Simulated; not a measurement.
All numbers below come from an electronic-structure code, DFT PBE, scalar-relativistic, plane waves, PAW. Plane waves to 420 eV, a 12×10×6 mesh through Γ for the 6-atom cell and 0.10 eV Gaussian smearing; no spin polarisation.

Formation energies are uncorrected and count from the elements' standard states at the same level.

Question: Propose a candidate for an orthorhombic metal that holds Ti and 1 more element, with a formation energy near −0.62 eV/atom and about 13 Å³ per atom, in a cell of 6 atoms.

Answer: Ti2C, space group Pmmn (No. 59). Ti on its first site has 2 C at 2.08 Å, 1 Ti at 2.88 Å and 11 Ti at 3.07–3.18 Å; around Ti on its second site lie 4 C at 2.14–2.15 Å and 12 Ti at 2.88–3.18 Å; around C lie 6 Ti at 2.08–2.15 Å.

```
CELL_PARAMETERS angstrom
3.07646 0.00000 0.00000
0.00000 4.27475 0.00000
0.00000 0.00000 6.05943
ATOMIC_POSITIONS crystal
Ti 0.00000 0.50000 0.63213
Ti 0.00000 0.50000 0.10744
Ti 0.50000 0.00000 0.36787
Ti 0.50000 0.00000 0.89256
C 0.50000 0.50000 0.86272
C 0.00000 0.00000 0.13728
```

The volume per atom is 13.28 Å³, the density is 4.49 g/cm³ and the formation energy is −0.62 eV/atom. The gap on the 12×10×6 mesh of the 6-atom cell is 0 eV (a metal).

The structure comes from a generated guess, relaxed at this level; another structure or a mixture of phases may lie lower. Other answers may fit too; this one was computed.

The reference form of C is held partly by dispersion forces, which this level lacks. This cell was reached by moving the atoms of another relaxed cell at random and relaxing again, last within the group found; it had no such test of its own.

Wall-clock times with 6 atoms in the input, where recorded: PBE single point, 12 s; PBE cell relaxation (2 runs), 2.2 to 2.7 min each. They ran on one thread of Arm Neoverse V1. Launch command: `dft run input.yaml --threads 1 --pin off --max-ram 2048MiB --backend cpu --events-out ev --progress --plain --runs-dir out`. The times give a sense of scale, and aren't a controlled comparison. The hosts were shared, and the program was a development build.
